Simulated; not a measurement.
Method: DFT PBE, scalar-relativistic, plane waves, PAW. The screen uses 420 eV, coarse Γ-centred meshes (up to 0.6 Å⁻¹ on the start cell), Gaussian smearing of 0.2 eV, tolerances of 0.08 eV/Å and 0.8 GPa and 16 steps at most, with the symmetry of each start kept. No spin polarisation. Energies are free energies per atom, good to about 0.1 eV/atom between metallic cells, end volumes are rough, and groups of ends are read at 0.1 Å.

Two trial cells of Sn3P2, not yet relaxed:

A.

```cif
data_structure
_symmetry_space_group_name_H-M 'P6/mmm'
_symmetry_Int_Tables_number 191
_cell_length_a 4.4296
_cell_length_b 4.4296
_cell_length_c 7.3823
_cell_angle_alpha 90.000
_cell_angle_beta 90.000
_cell_angle_gamma 120.000
_cell_volume 125.44
loop_
_atom_site_label
_atom_site_type_symbol
_atom_site_symmetry_multiplicity
_atom_site_Wyckoff_symbol
_atom_site_fract_x
_atom_site_fract_y
_atom_site_fract_z
_atom_site_occupancy
Sn1 Sn 2 c 0.33333 0.66667 0.00000 1
Sn2 Sn 1 b 0.00000 0.00000 0.50000 1
P1 P 2 d 0.33333 0.66667 0.50000 1
```

B.

```cif
data_structure
_symmetry_space_group_name_H-M 'I4/mmm'
_symmetry_Int_Tables_number 139
_cell_length_a 3.6471
_cell_length_b 3.6471
_cell_length_c 18.5312
_cell_angle_alpha 90.000
_cell_angle_beta 90.000
_cell_angle_gamma 90.000
_cell_volume 246.49
loop_
_atom_site_label
_atom_site_type_symbol
_atom_site_symmetry_multiplicity
_atom_site_Wyckoff_symbol
_atom_site_fract_x
_atom_site_fract_y
_atom_site_fract_z
_atom_site_occupancy
Sn1 Sn 4 e 0.50000 0.50000 0.40759 1
Sn2 Sn 2 b 0.50000 0.50000 0.00000 1
P1 P 4 e 0.00000 0.00000 0.33752 1
```

Question: Which is lower as given, and which after relaxing?

Answer: As given, B is lower by 0.38 eV/atom. Relaxed, B is lower by 0.27 eV/atom, so the order holds. A goes from P6/mmm at 25.1 Å³/atom to P6/mmm at 24.7 Å³/atom and gains 0.47 eV/atom. B goes from I4/mmm at 24.6 Å³/atom to I4/mmm at 24.9 Å³/atom and gains 0.35 eV/atom. The closest pair in A goes from Sn–P, P–P and Sn–Sn at 2.56 Å to Sn–P, P–P and Sn–Sn at 2.79 Å. The closest pair in B goes from Sn–P at 2.89 Å to Sn–P at 2.73 Å. At the end: counting P atoms around Sn (those within 1.25 times the shortest such distance or 1.15 times the sum of covalent radii; the shortest distance is added where it is long for a bond; a slash parts the counts of unlike sites), A has Sn 2 from 3.1 Å/6 and B has Sn 2/5. The lowest end among all the guesses of this search lies 0.19 eV/atom under the better of the two.

Of two of the runs behind this (PBE cell relaxation; inputs of 5 atoms), the shorter took 26 s of wall time and the longer 1.9 min, on one thread of Intel Xeon at 2.7 GHz. Launch command: `dft run input.yaml --threads 1 --pin off --max-ram 2560MiB --backend cpu --events-out ev --progress --plain --runs-dir out`. The hosts were shared, so the times are rough. The program was a development build.
